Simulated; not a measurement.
Computed with DFT PBE, scalar-relativistic, plane waves, PAW. Settings: cutoff 420 eV, Γ-centred meshes spaced at most about 0.3 Å⁻¹, and about 0.25 Å⁻¹ or finer for metals (2π included), Gaussian smearing. No spin polarisation.

These are static total energies at zero pressure.

Two relaxed structures of Al3N:

A.

Space group Cmmm (No. 65). a = 2.800 Å, b = 5.774 Å, c = 7.217 Å, α = 90.00°, β = 90.00°, γ = 90.00°
| atom | site | symmetry | x | y | z |
| --- | --- | --- | --- | --- | --- |
| Al | 4l | mm2 | 0.5000 | 0.0000 | 0.8183 |
| Al | 2d | mmm | 0.0000 | 0.0000 | 0.5000 |
| N | 2a | mmm | 0.0000 | 0.0000 | 0.0000 |

B.

Space group P1 (No. 1). a = 4.862 Å, b = 5.341 Å, c = 5.356 Å, α = 60.90°, β = 81.80°, γ = 83.75°
| atom | site | symmetry | x | y | z |
| --- | --- | --- | --- | --- | --- |
| Al | 1a | 1 | 0.2262 | 0.7389 | 0.9233 |
| Al | 1a | 1 | 0.7551 | 0.4376 | 0.0044 |
| Al | 1a | 1 | 0.5805 | 0.8522 | 0.2271 |
| Al | 1a | 1 | 0.3344 | 0.2982 | 0.7839 |
| Al | 1a | 1 | 0.0590 | 0.7751 | 0.4354 |
| Al | 1a | 1 | 0.8616 | 0.2232 | 0.5664 |
| N | 1a | 1 | 0.9079 | 0.6056 | 0.2272 |
| N | 1a | 1 | 0.7753 | 0.0692 | 0.3323 |

Task: Which form is favoured at zero pressure, and by what margin per atom?

Result: B is lower, by 143 meV/atom. A has space group Cmmm (No. 65), 14.6 Å³/atom and no gap on its mesh; B has space group P1 (No. 1), 15.0 Å³/atom and no gap. Counting Al atoms around N (those within 1.25 times the shortest such distance or 1.15 times the sum of covalent radii; a slash parts the counts of unlike sites), A has N 4 and B has N 4/5. In A, Al on a site of symmetry mm2 has 2 N at 1.92 Å and 5 Al at 2.62–2.80 Å; around Al on a site of symmetry mmm lie 6 Al at 2.69–2.80 Å; around N lie 4 Al at 1.92 Å. In B, around Al on its first site lie 1 N at 1.99 Å and 8 Al at 2.76–2.94 Å; Al on its second site is surrounded by 1 N at 1.90 Å, 1 N at 2.05 Å and 9 Al at 2.76–3.05 Å; N on its first site is surrounded by 5 Al at 1.95–2.05 Å; 5 more sites not described. Origin: A, invented; B, invented, then shaken at random and relaxed again.

Cells relaxed within their symmetry can be saddle points.
